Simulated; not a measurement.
YPdF: convergence with xc grid

Input of the first run (xc grid 1); the others differ in this setting and in those tied to it:

Contents of input.yaml:

```yaml
crystal:
  lattice:
    - [3.8516678, 0.0, 0.0]
    - [-1.9258339, 3.33564217, 0.0]
    - [0.0, 0.0, 4.36426712]
  atoms:
    - { symbol: "Y", position: [0.011939, 0.002527, 0.001667] }
    - { symbol: Pd, position: [0.656604, 0.337673, 0.506271] }
    - { symbol: F, position: [0.322562, 0.655688, 0.502923] }
hamiltonian:
  xc: pbe
  pseudopotentials: { kind: nc }
  hubbard:
    sites:
      - { species: Pd, l: d, u_eff: 1.0 }
      - { species: "Y", l: d, u_eff: 4.0 }
kpoints:
  mp_grid: { grid: [6, 6, 5] }
scf:
  occupations: { method: methfessel_paxton, width: 0.1 }
output:
  forces: true
  stress: true
  eigenvalues: true
basis:
  xc_grid: 1
```

Potentials or basis: NC.

Run with:

```bash
$ dft run input.yaml --threads 2 --pin off --max-ram 5632MiB --backend cpu --events-out ev --progress --plain --runs-dir out
```

The cell isn't the ideal one: atoms moved at random, drawn with an rms of 0.05 Å.

The cell was built by a generator and needn't be a form met in nature.

Hardware: 2 threads of Arm Neoverse V2, on a shared host.

```tsv
xc grid	energy less the tightest run, at zero smearing (meV/atom)	SCF cycles	CPU time (s)	peak memory (GiB)
1	0.00	11	66	0.91
2	0.00	11	69	0.93
3	0.00	11	69	1
4	0.00	11	73	1.2
5	0.00	11	80	1.5
```

Against the tightest run, the energy stays within 1 meV/atom from 1 on. The tightest run that finished is the yardstick and may itself not be fully converged.

Caveat, for the tightest run too: U without spin polarisation on a metal has little footing.
